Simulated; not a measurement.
Consider a crystal of Bi2Se2S in space group P-4m2 (No. 115), with Bi on 2g; Se on 1d and 1b; S on 1a. The guess for Bi2Se2S was made by a generator: ordered mixture with vacancies on the anion sites of fluorite (occupants of the shared sites, in ratio, S: 1, Se: 2, vacant: 1).

Theory: DFT PBE, scalar-relativistic, plane waves, PAW. Cutoff 420 eV, Γ-centred mesh, Gaussian smearing, no spin polarisation.

The zero of energy is the elements' standard structures at the same level; no fitted shifts are applied.

Problem. Which cell and coordinates does it relax to?

Solution.

Space group P-4m2 (No. 115). a = 4.886 Å, b = 4.886 Å, c = 6.975 Å, α = 90.00°, β = 90.00°, γ = 90.00°
```tsv
atom	site	symmetry	x	y	z
Bi	2g	2mm.	0.5000	0.0000	0.7823
Se	1d	-4m2	0.0000	0.0000	0.5000
Se	1b	-4m2	0.5000	0.5000	0.0000
S	1a	-4m2	0.0000	0.0000	0.0000
```

Bi is surrounded by 2 S at 2.88 Å, 2 Se at 2.88 Å and 2 Se at 3.14 Å; Se on its first site is surrounded by 4 Bi at 3.14 Å and 2 S at 3.49 Å; Se on its second site has 4 Bi at 2.88 Å and 4 S at 3.45 Å; around S lie 4 Bi at 2.88 Å and 6 Se at 3.45–3.49 Å. Another local minimum with the same sites may exist.

Problem. And its energy and gap?

Solution. The energy over the elements is −0.15 eV/atom. The gap on the 8×8×6 mesh of the 5-atom cell is 0 eV (a metal). Whether it is stable depends on the other phases of the system, which aren't compared here.

The last run used Gaussian smearing of 0.10 eV. These runs have no spin–orbit coupling, which can matter for Bi. The zero gap may come from the functional, which often closes small gaps. The reference forms of S and Se are held partly by dispersion forces, which this level lacks. A structure relaxed within its symmetry needn't be a true minimum.

Wall time of the runs with 5 atoms in the input, where recorded: PBE single point, 5 s; PBE cell relaxation (2 runs), 33 s to 2.5 min each. They ran on one thread of Intel Xeon Platinum 8488C (Sapphire Rapids). Launch command: `dft run input.yaml --threads 1 --pin off --max-ram 2560MiB --backend cpu --events-out ev --progress --plain --runs-dir out`. Each time covers all that its run computed. The hosts were shared, so the times are rough. The program was a development build.
